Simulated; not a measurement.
Level of theory: DFT PBE, scalar-relativistic, plane waves, PAW. Cutoff 420 eV, Γ-centred meshes of about 0.25 Å⁻¹ or finer for metals and 0.3 Å⁻¹ for insulators (2π included), Gaussian smearing. No spin polarisation.

These are static total energies at zero pressure.

Compare these two cells of Si4S, each relaxed at this level.

A.

Space group R-3m:H (No. 166). a = 3.907 Å, b = 3.907 Å, c = 24.387 Å, α = 90.00°, β = 90.00°, γ = 120.00°
```
atom  site  symmetry       x       y       z
  Si    6c        3m  0.0000  0.0000  0.9128
  Si    6c        3m  0.6667  0.3333  0.7847
   S    3a       -3m  0.0000  0.0000  0.0000
```

B.

Space group Cm (No. 8). a = 6.720 Å, b = 3.906 Å, c = 8.227 Å, α = 90.00°, β = 105.71°, γ = 90.00°
```csv
atom,site,symmetry,x,y,z
Si,2a,m,0.7934,0.5000,0.4851
Si,2a,m,0.6214,0.5000,0.9801
Si,2a,m,0.2553,0.5000,0.8830
Si,2a,m,0.1612,0.5000,0.5833
S,2a,m,0.5787,0.5000,0.2315
```

Problem. Which is lower in energy, and by how much?

Solution. B is lower, by 102 meV/atom. A has space group R-3m (No. 166), 21.5 Å³/atom and no gap on its mesh; B has space group Cm (No. 8), 20.8 Å³/atom and a gap of 0.53 eV. Counting Si atoms around S (those within 1.25 times the shortest such distance or 1.15 times the sum of covalent radii), A and B both have S 2. A and B both hold Si–Si nets. The denser one is the lower, and pressure would at first widen the difference. Both come from trial cells of a structure search, whose lowest cell (Pmma, 23.0 Å³/atom) lies 57 meV/atom below the lower of the two.

Kohn–Sham gaps at this level usually fall short of measured ones. The zero gap of R-3m may come from the functional, which often closes small gaps, or the cell may be a true semimetal. With atoms moved at random, B ended within 5 meV/atom of its own energy, in a cell of lower symmetry. Other cells relaxed within their symmetry can be saddle points. Some candidate types were left out of the draw beforehand, so a known form may be missing.

Run times: 3 of the runs behind this (PBE cell relaxation; inputs of 5 to 10 atoms) took 75 s to 6.6 min of wall time each, on one thread of Intel Xeon at 2.7 GHz. Launch command: `dft run input.yaml --threads 1 --pin off --max-ram 2560MiB --backend cpu --events-out ev --progress --plain --runs-dir out`. The hosts were shared, so the times are rough. The program was a development build.
